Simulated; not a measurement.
# Charge transition levels of Bi started on an Al site in zincblende AlN

Supercell of 64 atoms (a = 8.755 Å, b = 8.755 Å, c = 8.755 Å, α = 90.00°, β = 90.00°, γ = 90.00°), the single k point (¼, ¼, ¼) without its symmetry partners, the program with PAW and plane waves, without spin–orbit coupling. Each charge state was relaxed with PBEsol; other functionals are single points on PBEsol atoms; where several starts ran, each row takes the lowest. The valence top and gap of the host come from its small cell on a dense mesh, with the band extrema sought between the mesh points, lined up by the mean potential. Energies hold the monopole and alignment terms (assumed dielectric constant 8.5) and put the Fermi level at the host's valence top.

PBEsol (host gap 3.19 eV):

| charge | energy less that of q = +2 (eV) | moment (μB) | nearest atoms to the placed atom or the middle of the vacant sites (Å) |
| --- | --- | --- | --- |
| +2 | 0.000 | 0 (no spin) | N 2.09, N 2.09, N 2.09, N 2.10 |
| +1 | 1.428 | 1.0 | N 2.18, N 2.18, N 2.18, N 2.18 |
| 0 | 3.633 | 0 (no spin) | N 2.24, N 2.25, N 2.25, N 2.26 |
| −1* | 7.528 | 1.0 | N 2.26, N 2.26, N 2.27, N 2.37 |

**Question.** Where do the PBEsol transition levels lie? A level (q/q′) is [E(q′) − E(q)]/(q − q′).

**Answer.** Among the charges computed, from the valence top: (+2/+1) at 1.43 eV; (+1/0) at 2.20 eV; (0/−1) at 3.90 eV (with a starred state), above the gap.

HSE06 (host gap 4.55 eV):

| charge | energy less that of q = +2 (eV) | moment (μB) | nearest atoms to the placed atom or the middle of the vacant sites (Å) |
| --- | --- | --- | --- |
| +2 | 0.000 | 0 (no spin) | N 2.09, N 2.09, N 2.09, N 2.10 |
| +1 | 2.319 | 1.0 | N 2.18, N 2.18, N 2.18, N 2.18 |
| 0 | 5.495 | 0 (no spin) | N 2.24, N 2.25, N 2.25, N 2.26 |
| −1 | 10.350 | 1.0 | N 2.26, N 2.26, N 2.27, N 2.37 |

**Question.** Where do the HSE06 transition levels lie? A level (q/q′) is [E(q′) − E(q)]/(q − q′).

**Answer.** Among the charges computed, from the valence top: (+2/+1) at 2.32 eV; (+1/0) at 3.18 eV; (0/−1) at 4.86 eV, above the gap.

r²SCAN (host gap 3.94 eV):

| charge | energy less that of q = +2 (eV) | moment (μB) | nearest atoms to the placed atom or the middle of the vacant sites (Å) |
| --- | --- | --- | --- |
| +2 | 0.000 | 0 (no spin) | N 2.09, N 2.09, N 2.09, N 2.10 |
| +1 | 1.642 | 1.0 | N 2.18, N 2.18, N 2.18, N 2.18 |
| 0 | 4.210 | 0 (no spin) | N 2.24, N 2.25, N 2.25, N 2.26 |

**Question.** Where do the r²SCAN transition levels lie? A level (q/q′) is [E(q′) − E(q)]/(q − q′).

**Answer.** Among the charges computed, from the valence top: (+2/+1) at 1.64 eV; (+1/0) at 2.57 eV.

**Question.** By HSE06 the formation energies against the elements at the valence top are 2.46 eV (q = +2), 4.78 eV (q = +1), 7.95 eV (q = 0), 12.80 eV (q = −1). Which of these states is stable with the Fermi level 1.14 eV above the valence top?

**Answer.** E(q) + q·E_F gives 4.74 eV (q = +2), 5.92 eV (q = +1), 7.95 eV (q = 0), 11.66 eV (q = −1), so q = +2 (charges beyond the list could lie lower).

* the charge sits partly or wholly in a band of the host, so this cell can't place a level with this state, and a match or miss with it says little.

A level within a few tenths of an eV of an edge may be shallow, or near the edge only because that functional's gap is too small. A cell of this size at one k point can't place a shallow carrier.

Semilocal functionals tend to spread a hole or an electron that a hybrid traps, and a hybrid on PBEsol atoms lacks the distortion that traps it.

The alignment term reaches 0.62 eV here, and the levels are uncertain by a good part of that.

By PBEsol the host's top filled band at this k point lies 0.08 eV below the valence top and its lowest empty band 0.85 eV above the conduction edge. A charge in those bands shifts the levels by as much, and the point-charge term doesn't apply to it.

A level outside the gap means that one of its two charge states isn't stable for a Fermi level in the gap, in this cell.

Bismuth on the aluminium site acts as a deep double donor, although it is isovalent with the atom it replaces. Neutral Bi is formally trivalent and keeps its 6s pair. In the tetrahedral nitrogen cage this pair probably occupies a symmetric Bi 6s–N 2p antibonding state, pushed up into the gap. Removing its electrons one at a time gives the +1 state, with a moment of 1.0 μB, and then +2. The nearest Bi–N distances shorten at each step, as expected when an antibonding level empties and the ion shrinks.

All three functionals put (+2/+1) near mid-gap and (+1/0) higher, leaving a window for +1 between them. The levels sit further from the valence top in HSE06, probably in large part because the hybrid lowers that edge. Bi on this site would therefore capture holes and counteract p-type doping rather than supply free electrons. The HSE06 cost of 7.95 eV for the neutral state suggests a severe size mismatch, but it refers to elemental aluminium and would fall under nitrogen-rich conditions.

Wall times, where recorded: PBEsol single point (5 runs), 0.7 to 13 s each on 7 to 8 threads, plus one NVIDIA GB300 GPU for 2 of the runs; r2SCAN single point (8 runs), 0.7 to 20 s each on 7 to 8 threads, plus one NVIDIA GB200 or GB300 GPU for 3 of the runs; PBEsol relaxation (4 runs, 64 atoms), 4.8 to 71 s each on 7 to 8 threads, plus one NVIDIA GB200 GPU for one of the runs; HSE06 single point (9 runs), 7.4 s to 4 min each on 7 to 8 threads, plus one NVIDIA GB200 or GB300 GPU for 3 of the runs. They ran on 7 to 8 threads of Arm Neoverse V2 (where recorded), plus one NVIDIA GB200 or GB300 GPU for 9 of the runs. Launch command of the longest: `dft run in.yaml --threads 7 --pin off --max-ram 13300MiB --runs-dir r --events-out ev --progress --plain`. This isn't a like-for-like benchmark. Some machines were shared, so the times are rough. The program was a development build.
